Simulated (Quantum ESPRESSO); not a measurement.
A run of Quantum ESPRESSO 7.5:

Contents of pw.in:

```
&CONTROL
  calculation = 'scf'
  prefix = 'pwscf'
  outdir = './tmp'
  pseudo_dir = './pseudo'
  tprnfor = .true.
  tstress = .true.
  disk_io = 'low'
/
&SYSTEM
  ibrav = 0
  nat = 2
  ntyp = 2
  ecutwfc = 82
  nbnd = 9
  input_dft = 'pbe'
  occupations = 'smearing'
  smearing = 'gaussian'
  degauss = 0.00999582
  vdw_corr = 'grimme-d3'
  dftd3_version = 3
/
&ELECTRONS
  conv_thr = 4d-10
  electron_maxstep = 120
  mixing_beta = 0.5
/
ATOMIC_SPECIES
Si    28.0850 Si.upf
C     12.0110 C.upf
CELL_PARAMETERS angstrom
   0.0000000000    2.4175119100    2.4175119100
   2.4175119100    0.0000000000    2.4175119100
   2.4175119100    2.4175119100    0.0000000000
ATOMIC_POSITIONS angstrom
Si     0.0000000000    0.0000000000    0.0000000000
C      2.4175119100    2.4175119100    2.4175119100
K_POINTS automatic
10 10 10 0 0 0
```

pp_density.in

```
&INPUTPP
  prefix = 'pwscf'
  outdir = './tmp'
  filplot = 'density.dat'
  plot_num = 0
/
&PLOT
  nfile = 1
  filepp(1) = 'density.dat'
  iflag = 3
  output_format = 6
  fileout = 'density.cube'
/
```

pp_potential.in

```
&INPUTPP
  prefix = 'pwscf'
  outdir = './tmp'
  filplot = 'potential.dat'
  plot_num = 11
/
&PLOT
  nfile = 1
  filepp(1) = 'potential.dat'
  iflag = 3
  output_format = 6
  fileout = 'potential.cube'
/
```

The input pp_elf.in:

```
&INPUTPP
  prefix = 'pwscf'
  outdir = './tmp'
  filplot = 'elf.dat'
  plot_num = 8
/
&PLOT
  nfile = 1
  filepp(1) = 'elf.dat'
  iflag = 3
  output_format = 6
  fileout = 'elf.cube'
/
```

File nscf.in:

```
&CONTROL
  calculation = 'nscf'
  prefix = 'pwscf'
  outdir = './tmp'
  pseudo_dir = './pseudo'
  disk_io = 'low'
/
&SYSTEM
  ibrav = 0
  nat = 2
  ntyp = 2
  ecutwfc = 82
  nbnd = 9
  input_dft = 'pbe'
  occupations = 'tetrahedra_opt'
  vdw_corr = 'grimme-d3'
  dftd3_version = 3
/
&ELECTRONS
  conv_thr = 1d-08
  electron_maxstep = 120
  mixing_beta = 0.5
/
ATOMIC_SPECIES
Si    28.0850 Si.upf
C     12.0110 C.upf
CELL_PARAMETERS angstrom
   0.0000000000    2.4175119100    2.4175119100
   2.4175119100    0.0000000000    2.4175119100
   2.4175119100    2.4175119100    0.0000000000
ATOMIC_POSITIONS angstrom
Si     0.0000000000    0.0000000000    0.0000000000
C      2.4175119100    2.4175119100    2.4175119100
K_POINTS automatic
15 15 15 0 0 0
```

projwfc.in

```
&PROJWFC
  prefix = 'pwscf'
  outdir = './tmp'
  filpdos = 'p'
  Emin = -9
  Emax = 16
  DeltaE = 0.05
/
```

Potentials or basis: PseudoDojo 0.4.1 SR LDA standard.

The run is started by

```bash
$ OMP_NUM_THREADS=1 pw.x -in pw.in > pw.out
$ OMP_NUM_THREADS=1 pp.x -in pp_density.in > pp_density.out
$ OMP_NUM_THREADS=1 pp.x -in pp_potential.in > pp_potential.out
$ OMP_NUM_THREADS=1 pp.x -in pp_elf.in > pp_elf.out
$ OMP_NUM_THREADS=1 pw.x -in nscf.in > nscf.out
$ OMP_NUM_THREADS=1 projwfc.x -in projwfc.in > projwfc.out
```

Hardware: 1 thread of AMD EPYC 9R45 96-Core Processor (Zen 5) (shared host).

How long does it take, and how much memory?

It took 19 s on 1 thread of AMD EPYC 9R45 96-Core Processor (Zen 5), with other jobs on the host, peak memory 0.08 GiB. Counts: scf iterations 10, k pools 1, bands 9, k points 47, g dense 19195.
